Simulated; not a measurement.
Wurtzite InAs was relaxed with 5 functionals in a PAW code, cell and atoms free, the symmetry of the start kept (meshes: PBE 6×6×4, r2SCAN 6×6×4, PBEsol 6×6×4, LDA 6×6×4, HSE06 6×6×2). The cell comes from a prototype generator: it can be a known phase or a hypothetical one. Spin polarisation is off.

The PBEsol result:
Space group P6_3mc (No. 186). a = 4.297 Å, b = 4.297 Å, c = 7.056 Å, α = 90.00°, β = 90.00°, γ = 120.00°

| atom | site | symmetry | x | y | z |
| --- | --- | --- | --- | --- | --- |
| In | 2b | 3m. | 0.3333 | 0.6667 | 0.0003 |
| As | 2b | 3m. | 0.3333 | 0.6667 | 0.3747 |

It is hexagonal, P6_3mc (No. 186); conventional cell a = 4.297 Å, c = 7.056 Å, 28.21 Å³ an atom. In has 4 As at 2.63–2.64 Å; As has 4 In at 2.63–2.64 Å.

(1) What lattice does PBE give?

(2) How does the cell change with HSE06?

(3) Held at the r2SCAN cell, what mean stress do LDA and PBE find, and does its sign point to their own minimum?

## Answers

(1) a = 4.367 Å, c = 7.172 Å; the volume differs by +5.0 % from PBEsol's. In has 4 As at 2.68–2.69 Å; As has 4 In at 2.68–2.69 Å.

(2) a = 4.312 Å, c = 7.068 Å; the volume differs by +0.9 % from PBEsol's. Around In lie 4 As at 2.64–2.65 Å; around As lie 4 In at 2.64–2.65 Å.

(3) Yes. LDA -2.26 GPa, and its relaxed volume is -4.0 % from r2SCAN's; PBE +1.99 GPa, and its relaxed volume is +3.9 % from r2SCAN's. Compression counts positive, so a positive stress asks for a larger cell.

Wall times with 4 atoms in the input: LDA single point, 14 s; PBEsol relaxation, 18 s; PBE band structure, 19 s; LDA relaxation, 20 s; PBE relaxation, 20 s; r2SCAN relaxation, 42 s; HSE06 relaxation, 3.3 min. They ran on 2 threads of Arm Neoverse V1. Each time covers all that its run computed. The hosts were shared with other jobs. The program was a development build.
